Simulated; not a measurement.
What a trial cell of YRh2 relaxes into

Level of theory: DFT PBE, scalar-relativistic, plane waves, PAW. Cutoff 420 eV, Γ-centred k mesh, Gaussian smearing, no spin polarisation in the final step.

YRh2 was placed on the AlB2 structure type (P6/mmm, No. 191), with Y in place of Al, Rh in place of B, at a guessed volume.

```yaml
crystal:
  lattice:
    - [3.78914, 0.00000, 0.00000]
    - [-1.89457, 3.28149, 0.00000]
    - [0.00000, 0.00000, 4.09126]
  atoms:
    - { symbol: Y, position: [0.00000, 0.00000, 0.00000] }
    - { symbol: Rh, position: [0.33333, 0.66667, 0.50000] }
    - { symbol: Rh, position: [0.66667, 0.33333, 0.50000] }
```

Steps on the 6×6×4 mesh (3 atoms). 8 of 10 steps are shown, and the free energy counts from the last. Trial steps that were taken back and renewals of the plane-wave basis can be among the rows.

```
step  ΔF (meV/atom) V (Å³/atom) P (GPa)
   1          768.0        16.96    51.21
   2          247.9        18.81    20.17
   3           45.8        19.56     6.27
   4           17.4        20.27    -1.42
   5           11.7        19.97    -0.67
   7            8.9        19.66    -0.13
   8            0.2        19.66     0.65
  10            0.0        19.73     0.15
```

Steps on the 12×12×12 mesh (3 atoms). 10 of 11 steps are shown, and the free energy counts from the last.

```
step  ΔF (meV/atom) V (Å³/atom) P (GPa)
   1           13.1        19.83    -0.23
   2           12.0        19.63     0.42
   3           11.2        19.64    -1.27
   4            2.3        19.14    -0.87
   5            3.6        18.56     0.34
   6           29.3        18.01     8.61
   7            0.9        18.96    -0.11
   8            0.3        18.66     0.56
   9           -0.2        18.80     0.05
  11            0.0        18.80    -0.01
```

A final relaxation ran on a 12×12×12 mesh. The relaxed crystal, P6/mmm (No. 191):

Space group P6/mmm (No. 191). a = 4.445 Å, b = 4.445 Å, c = 3.297 Å, α = 90.00°, β = 90.00°, γ = 120.00°
| atom | site | symmetry | x | y | z |
| --- | --- | --- | --- | --- | --- |
| Y | 1a | 6/mmm | 0.0000 | 0.0000 | 0.0000 |
| Rh | 2d | -6m2 | 0.3333 | 0.6667 | 0.5000 |

For YRh2, the volume per atom is 18.80 Å³, the density is 8.68 g/cm³ and the energy over the elements is -0.49 eV/atom. The gap on the 12×12×12 mesh is 0 eV (a metal).

Energies over the elements count from the elements' standard structures at the same level, with no empirical corrections.

The final run used a 12×12×12 mesh on its 3-atom cell and 0.10 eV smearing. The k mesh leaves about 4 meV/atom of noise in metals.

Symmetry constrained the relaxation, so the result can be a saddle point.

Cost: 4 runs of about 1.9 core-minutes in all, on Intel Xeon Platinum 8488C (Sapphire Rapids) (shared hosts).